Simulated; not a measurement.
An input:

```yaml
crystal:
  lattice:
    - [3.0837342635, 0.0, 0.0]
    - [0.0, 3.0837342635, 0.0]
    - [0.0, 0.0, 3.0837342635]
  atoms:
    - { symbol: Sn, position: [0.0, 0.0, 0.0] }
hamiltonian:
  xc: pbe
  pseudopotentials:
    kind: paw
    paw:
      Sn: "pseudopotentials/Sn.paw"
basis:
  ecutwfc: 420
  fft_grid_basis: typed
kpoints:
  mp_grid: { grid: [17, 17, 17], shift: [0, 0, 0] }
magnetization:
  spin_polarized: false
scf:
  occupations: { method: fermi_dirac, width: 0.1 }
```

Output

```
Engine: dft, x86_64-unknown-linux-gnu
Pseudopotentials: kind: paw
Pseudopotential: Sn, paw, valence charge 14, recommended cutoff 420 eV (normal) 
Functional definition: PBE
  parameter kappa = 0.804
  parameter beta = 0.06672455060314922
  exchange = pbe_x(kappa = kappa, mu = beta*pi^2/3)
  correlation = pbe_c(beta = beta)
Crystal: 1 atoms, lattice volume = 29.325 Å³
Basis set: ecut = 420 eV, 587 PW (Γ)
Bands: 11, of which v1, the nominal top of the filled ones, is band 7 counted from 1 (6 counted from 0)
Symmetry: 48 space group operations
Space group: Pm-3m (ITA 221), of the structure as read, at distance tolerance 3.1e-5 Å
k-points: 165 of 4913
Non-local potential: Sn, projectors of the file, l = 0: 2, l = 1: 2, l = 2: 2, l = 3: 2
PAW form: soft (Blöchl's): semilocal exchange-correlation on the pseudo side does not see the compensation charge
PAW one-centre angular grid: Sn, 590 points (default); XC on 64 Gauss nodes
Initial density: superposition of atomic densities (neutral atoms: chi_scale 0, normalization atom), corrected by the library's trained network
Initial wavefunctions: pseudopotential atomic-orbital guess
Functional: x = pbe(κ = 0.804, μ = 0.2195149727645171), c = pbe(β = 0.06672455060314922)
SCF iter   1: F=—  HF=-6024.147775 eV  |F-HF|=—  |Δ(HF+E_count)|=         —  Δρ=6.83e-4  dr2=1.09e-4  ethr=1.77e-3  ⟨swp⟩=5.0  Hψ=10803  notcnv=0
SCF iter   2: F=—  HF=-6024.147226 eV  |F-HF|=—  |Δ(HF+E_count)|=   5.49e-4  Δρ=3.89e-4  dr2=3.97e-5  ethr=7.79e-7  ⟨swp⟩=2.6  Hψ=4240  notcnv=0
SCF iter   3: F=—  HF=-6024.147255 eV  |F-HF|=—  |Δ(HF+E_count)|=   2.85e-5  Δρ=1.61e-4  dr2=5.97e-6  ethr=2.84e-7  ⟨swp⟩=3.0  Hψ=2975  notcnv=0
SCF iter   4: F=—  HF=-6024.147258 eV  |F-HF|=—  |Δ(HF+E_count)|=   3.14e-6  Δρ=5.81e-5  dr2=7.99e-7  ethr=4.26e-8  ⟨swp⟩=2.0  Hψ=2108  notcnv=0
iter 5 did not close the SCF: its close was put off for the readings that it lacked (scf_convergence_deferred on its scf_iter line)
SCF iter   5: F=-6024.147257 eV  HF=-6024.147258 eV  |F-HF|=8.30e-8  |Δ(HF+E_count)|=   4.36e-7  Δρ=1.81e-5  dr2=7.19e-8  ethr=5.71e-9  ⟨swp⟩=2.1  Hψ=2690  notcnv=0
SCF iter   6: F=-6024.147257 eV  HF=-6024.147257 eV  |F-HF|=4.93e-10  |Δ(HF+E_count)|=   3.85e-8  Δρ=1.48e-6  dr2=4.39e-10  ethr=5.13e-10  ⟨swp⟩=1.0  Hψ=5424  notcnv=0
SCF 1 converged in 6 iterations: F = -6024.147257 eV  dr2 = 4.39e-10
SCF converged after 6 iterations
Free energy (F): -6024.147257 eV
Harris-Foulkes:  -6024.147257 eV  (|F-HF|=4.93e-10)
Internal energy: -6024.127824 eV  (E = F + TS)
E sigma→0 (E₀):  -6024.137541 eV
Entropy (-TS):   -0.019434 eV (-19.434 meV/atom)
Fermi energy:    9.537343 eV
--- Per-component energies (eV) ---
  E_band       = -97.177623
  E_kinetic    = 186.209042
  E_local      = -921.899840  (includes V_loc(G=0)·N_el)
  E_nonlocal   = -32.391946
  E_hartree    = 560.866265
  E_xc         = -382.338218
  E_vxc        = -95.743920  (∫ρ·V_xc dr)
  E_paw        = -4136.181215  (= ΣΔE_a)
  E_vpaw       = -355.082563  (= ΣTr[D̂ρ^β])
  E_aug_tail   = -0.000000  (compensation charges beyond the density's cutoff)
  E_ewald      = -1298.391912
  E_smearing   = -0.019434  (= −TS)
  E_closure    = 0.000000  (closes the sum)
  Σ components = -6024.147257   (vs F -6024.147257, Δ=0.00e0)
```

Cost: the run behind this needed 3.3 s of wall time on one thread (processor not recorded). The program was a development build.
